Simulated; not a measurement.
**Two states of LuCrF6**

```xyz
8
Lattice="3.4271 2.0498 2.2669 -3.4019 2.0172 2.2571 -0.0157 -4.0470 2.2440" Properties=species:S:1:pos:R:3 pbc="T T T"
Lu   -0.0204    0.0352    3.3880
F    -2.0756    1.2584    3.1251
F    -0.0221   -2.4925    3.2170
F     2.1542    1.2790    3.2602
F     2.2061   -1.1823    3.6335
F    -2.1783   -1.2787    3.6616
F     0.1113    2.4944    3.5873
Cr    3.4224    1.9519    2.3171
```

Method: r2SCAN, with U_eff = 4.72 eV on Cr d (all-electron-ortho-atomic projectors); PAW, plane waves to 500 eV, 4×4×4 (shifted by 0.5, 0, 0.5 steps) mesh, fermi-dirac occupations (width 0.1 eV), atoms fixed.

State A: Cr8 up (collinear spin). State B: no moments (no spin polarisation).

Compare the two self-consistent states.

State A is lower by 476.2 meV an atom at zero smearing; in free energy at this smearing B lies +468.5 meV an atom from A.

| state | free energy (meV/atom) | largest moment in a small sphere (μB) | net moment (μB/cell) | gap on mesh (eV) | pressure (GPa) | largest force (eV/Å) |
| --- | --- | --- | --- | --- | --- | --- |
| A | 0.0 | 2.16 | 3.00 | 4.01 | 13.1 | 7.49 |
| B | 468.5 | 0.00 | 0.00 | metal | 11.2 | 7.01 |

Origin: a cell with some sites substituted, so it need not be a known compound. Caveats: an odd or shifted mesh can miss the band edges, so this level's true gap may be smaller; atoms or cell far from equilibrium; odd electron count without spin polarisation, so a magnetic state may lie lower; the Fermi level lies in a narrow band between gaps, which spin or distortion may split; the k mesh is coarse if the cell is a metal.

Run times: of two timed runs behind this (inputs of 8 atoms), the shorter took 44 s of wall time and the longer 60 s, on one thread (processor not recorded). The program was a development build.
